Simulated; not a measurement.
Space group P4/mmm (No. 123). a = 4.069 Å, b = 4.069 Å, c = 6.781 Å, α = 90.00°, β = 90.00°, γ = 90.00°
```csv
atom,site,symmetry,x,y,z
Sc,1a,4/mmm,0.0000,0.0000,0.0000
Ga,4i,2mm.,0.5000,0.0000,0.6893
Ga,1c,4/mmm,0.5000,0.5000,0.0000
```

Equation of state of this ScGa₅ structure (not necessarily the ground state), with shape and atoms relaxed at each volume where symmetry leaves them free. It has no gap at any of these volumes. Method: DFT PBE, scalar-relativistic, plane waves, PAW.

Cutoff 420 eV; k points 8×8×6 on the computed 6-atom cell (Γ-centred); Gaussian smearing, width 0.10 eV; no spin polarisation.

| V (Å³/atom) | E − E(largest V) (meV/atom) | P (GPa) |
| --- | --- | --- |
| 16.471 | 36.82 | 10.78 |
| 17.032 | 5.25 | 7.37 |
| 17.594 | -15.42 | 4.49 |
| 18.155 | -26.83 | 2.06 |
| 18.717 | -30.41 | 0.00 |
| 19.278 | -27.31 | -1.75 |
| 19.840 | -18.65 | -3.17 |
| 20.588 | 0.00 | -4.76 |

**Question.** Fit a third-order Birch–Murnaghan equation, E = E0 + (9V0B0/16)·[(x − 1)³B0' + (x − 1)²(6 − 4x)] with x = (V0/V)^(2/3), to E(V).

**Answer.** V0 = 18.72 Å³/atom, B0 = 63 GPa, B0' = 4.6.

The cell was found from a proposed guess, not taken from experiment.

Cost: of two of the runs behind this (PBE cell relaxation; inputs of 6 atoms), the shorter needed 25 s of wall time and the longer 1.8 min, on one thread of Arm Neoverse V2. Launch command: `dft run input.yaml --threads 1 --pin off --max-ram 2560MiB --backend cpu --events-out ev --progress --plain --runs-dir out`. The hosts were shared, so the times are rough. The program was a development build.
